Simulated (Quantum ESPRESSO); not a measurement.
Si3S:

```
Si S
1.0
     3.78170    0.00000    0.00000
    -1.89085    3.27505    0.00000
     0.00000    0.00000    6.19457
Si S
3 1
Direct
  0.31868 0.00000 0.63732
  0.00000 0.31868 0.63732
  0.68132 0.68132 0.63732
  0.00000 0.00000 0.87832
```

The cell was built by a generator and needn't be a form met in nature.

| Item | Value |
| --- | --- |
| Program | Quantum ESPRESSO 7.5 |
| Task | phonons |
| Functional | PBE |
| Potentials or basis | JTH 2.0 PBE |
| Cutoff | 707 eV |
| Density cutoff | 4245 eV |
| k mesh | 4 × 4 × 2, shifted |
| Occupations | fermi-dirac, width 0.05 eV |
| Spin | no spin polarisation |
| Mixing beta | 0.5 |
| Most SCF iterations | 120 |
| SCF threshold | 8e-10 Ry |

The atoms were relaxed first, and the response was taken there.

```yaml
crystal:
  lattice:
    - [3.78170, 0.00000, 0.00000]
    - [-1.89085, 3.27505, 0.00000]
    - [0.00000, 0.00000, 6.19457]
  atoms:
    - { symbol: Si, position: [0.33875, 0.00000, 0.62179] }
    - { symbol: Si, position: [0.00000, 0.33875, 0.62179] }
    - { symbol: Si, position: [0.66125, 0.66125, 0.62179] }
    - { symbol: S, position: [0.00000, 0.00000, 0.92490] }
```

The first run showed a gap, so the response started from a second, tighter run with fixed occupations.

**Question.** What is the highest optical frequency at the zone centre, leaving out the macroscopic field of polar modes?

**Answer.** 745 cm⁻¹, a mode of symmetry A2 (silent).

Optical modes at Γ, degenerate ones joined, polar ones without the macroscopic field:
| cm⁻¹ | components | symmetry | active in | IR intensity, summed ((D/Å)²/amu) |
| --- | --- | --- | --- | --- |
| 233i | 2 | E | IR and Raman | 3.07 |
| 188 | 2 | E | IR and Raman | 100.22 |
| 423 | 1 | A1 | IR and Raman | 0.21 |
| 698 | 1 | A1 | IR and Raman | 0.03 |
| 732 | 2 | E | IR and Raman | 2.47 |
| 745 | 1 | A2 | silent | 0.00 |

Caveat: the k mesh is coarse (spacing up to 0.51 Å⁻¹), so the values aren't converged; some modes are imaginary; the cell is more than 3 GPa from zero pressure, which shifts response properties; the gap on the mesh is small and may close between mesh points, in which case fixed occupations spoil the response.

The PBE phonon run behind this took 15 min on one thread of Intel Xeon at 2.5 GHz (Skylake/Cascade Lake). The host was shared, so the time is rough.
